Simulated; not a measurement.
Computed with an electronic-structure code, DFT PBE, scalar-relativistic, plane waves, PAW. Several structures of NbAl4F3 were relaxed, and the powder pattern of one of them was computed from 10° to 70° in 2θ (λ = 1.5406 Å; lines under 1 % are left out).

Cu Kα1 powder pattern (kinematic, no thermal factors).
| 2θ (°) | relative intensity |
| --- | --- |
| 15.26 | 61 |
| 19.17 | 100 |
| 21.73 | 37 |
| 22.97 | 14 |
| 26.12 | 11 |
| 26.66 | 23 |
| 30.80 | 25 |
| 31.87 | 22 |
| 33.19 | 10 |
| 34.27 | 18 |
| 36.64 | 5 |
| 37.70 | 8 |
| 38.01 | 49 |
| 38.67 | 13 |
| 38.87 | 17 |
| 38.91 | 50 |
| 40.03 | 40 |
| 40.91 | 11 |
| 41.07 | 6 |
| 43.93 | 14 |
| 44.30 | 18 |
| 46.83 | 14 |
| 46.94 | 10 |
| 46.94 | 3 |
| 47.12 | 16 |
| 48.50 | 13 |
| 48.59 | 7 |
| 49.98 | 8 |
| 50.05 | 2 |
| 50.31 | 7 |
| 52.29 | 12 |
| 53.10 | 12 |
| 53.62 | 5 |
| 53.73 | 9 |
| 54.92 | 9 |
| 54.99 | 2 |
| 55.22 | 3 |
| 55.60 | 2 |
| 56.46 | 4 |
| 58.04 | 3 |
| 58.71 | 2 |
| 58.80 | 3 |
| 59.54 | 4 |
| 59.94 | 2 |
| 60.01 | 4 |
| 60.38 | 2 |
| 61.88 | 1 |
| 61.99 | 10 |
| 62.38 | 4 |
| 63.20 | 2 |
| 64.15 | 2 |
| 64.30 | 4 |
| 64.44 | 3 |
| 64.63 | 4 |
| 64.64 | 4 |
| 64.78 | 3 |
| 65.95 | 6 |
| 66.43 | 3 |
| 66.60 | 4 |
| 67.77 | 11 |
| 67.89 | 2 |
| 68.60 | 5 |
| 68.88 | 2 |
| 69.25 | 2 |

Question: Which structure gives it?
1. Space group Cm (No. 8), monoclinic, a = 5.682 Å, b = 8.172 Å, c = 5.874 Å, β = 99.0°. Al on a site of symmetry 1 has 2 Nb at 2.63–2.64 Å, 4 Al at 2.78–2.84 Å, 2 Al at 3.07–3.08 Å and 4 F at 3.12–3.41 Å; Nb is surrounded by 2 F at 2.36 Å, 5 Al at 2.63–2.67 Å and 2 Al at 2.84–2.90 Å; around F on a site of symmetry m lie 2 Al at 1.85–1.87 Å, 2 F at 2.66 Å, 2 F at 2.92 Å, 2 Al at 3.40 Å and 1 Nb at 3.40 Å; 3 more sites not described.
2. Space group Amm2 (No. 38), orthorhombic, a = 2.859 Å, b = 7.431 Å, c = 13.275 Å. Al on a site of symmetry mm2 is surrounded by 2 F at 1.80 Å and 2 Nb at 2.76 Å; Nb is surrounded by 2 Al at 2.55 Å, 4 Al at 2.76–2.77 Å and 2 Nb at 2.86 Å; F on a site of symmetry mm2 is surrounded by 2 Al at 1.87 Å; 3 more sites not described.
3. Space group P4mm (No. 99), tetragonal, a = 3.687 Å, c = 11.467 Å. Al on a site of symmetry 4mm has 1 F at 1.66 Å and 4 F at 1.89 Å; Nb has 8 Al at 2.64–2.71 Å; around F on a site of symmetry 4mm lies 1 Al at 1.66 Å; 3 more sites not described.

Answer: 1. Its strongest line, at 2θ = 19.17°, has d = λ/(2 sin θ) = 4.626 Å and is the (1 1 0) reflection of the conventional Cm cell with a = 5.682 Å, b = 8.172 Å, c = 5.874 Å, β = 99.0°. The others have their strongest lines at 13.6° (2); 15.4° (3).

The cells needn't be stable.
